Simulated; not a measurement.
**LaP (PbO type): other levels of theory at one geometry**

One table from this session's results is given with a row withheld; the runs are named, their logs left out.

Computed with an electronic-structure code (DFT at several levels, plane waves, PAW, unless a step's input says otherwise).

2 further runs of the same task are left out: 1 that didn't finish, 1 set aside as unsound or not needed. Runs told in other sessions of the task aren't counted.

### Starting point

Symmetry: P4/nmm, No. 129, tetragonal system. The conventional cell has a = 5.216 Å, b = 5.216 Å, c = 3.725 Å, α = 90.00°, β = 90.00°, γ = 90.00°. La (site symmetry 4mm) is surrounded by 4 P at 2.92 Å. P (site symmetry -4m2) has 4 La at 2.92 Å in its first shell of neighbours.

Coordinates:

```cif
data_structure
_symmetry_space_group_name_H-M 'P 1'
_symmetry_Int_Tables_number 1
_cell_length_a 5.2162
_cell_length_b 5.2162
_cell_length_c 3.7253
_cell_angle_alpha 90.000
_cell_angle_beta 90.000
_cell_angle_gamma 90.000
_cell_volume 101.36
loop_
_atom_site_label
_atom_site_type_symbol
_atom_site_fract_x
_atom_site_fract_y
_atom_site_fract_z
_atom_site_occupancy
La1 La 0.50000 0.00000 0.34975 1
La2 La 0.00000 0.50000 0.65025 1
P1 P 0.00000 0.00000 0.00000 1
P2 P 0.50000 0.50000 0.00000 1
```

An earlier run at PBE left this cell at 25.340 Å³/atom and 0.01 GPa (8×8×10 mesh), metallic.

Levels to run: PBE+SOC; r²SCAN; PBEsol; LDA. Hardware: 2 threads of Arm Neoverse V2, shared host.

Set-up of the first run:

input.yaml

```yaml
crystal:
  lattice:
    - [5.216194503, 0.0, 0.0]
    - [0.0, 5.216194503, 0.0]
    - [0.0, 0.0, 3.7252907628]
  atoms:
    - { symbol: La, position: [0.5, 0.0, 0.3497536863] }
    - { symbol: La, position: [0.0, 0.5, 0.6502463137] }
    - { symbol: P, position: [0.0, 0.0, 0.0] }
    - { symbol: P, position: [0.5, 0.5, 0.0] }
basis:
  ecutwfc: 420
  ecutrho_ratio: 4
kpoints:
  mp_grid: { grid: [8, 8, 10] }
hamiltonian:
  xc: pbe
scf:
  occupations: { method: gaussian, width: 0.05 }
output:
  forces: true
  stress: true
  eigenvalues: true
  populations: true
  hubbard: { sites: [{ species: La, l: f }] }
  dos: { projected: true, de: 0.02 }
  write_density: true
  write_potential: true
  elf: true
  volumetric_format: npy
magnetization:
  noncollinear: true
  spin_orbit: true
```

Command:

```bash
$ dft run input.yaml --threads 2 --pin off --max-ram 2662MiB --backend cpu --events-out ev --progress --plain --runs-dir out
```

Steps of the session up to this table: PBE+SOC; r²SCAN; PBEsol; LDA.

One table of the session follows, with a row left open; its other results are not shown here.

| level | pressure (GPa) |
| --- | --- |
| PBE | 0.0 |
| LDA | -4.6 |
| PBEsol | -3.0 |
| PBE+SOC | 0.0 |
| r²SCAN | ? |

Q: Estimate the row for r²SCAN from the others.

As computed: pressure (GPa): 0.5. In the column «pressure (GPa)» it is the highest.

The pressure runs from -4.6 GPa (LDA) to 0.5 GPa (r²SCAN); a negative pressure means that level wants a smaller cell, a positive one a larger cell. Total energies of different levels have different zeros and can't be compared.

Wall time of the runs with 4 atoms in the input: LDA single point, 7 s; PBEsol single point, 7.1 s; r2SCAN single point, 17 s; PBE single point, 32 s; PBE single point with spin-orbit coupling, 63 s. They ran on 2 threads of Arm Neoverse V2. The times give a sense of scale, and aren't a controlled comparison. The machines were shared with other jobs. The program was a development build.
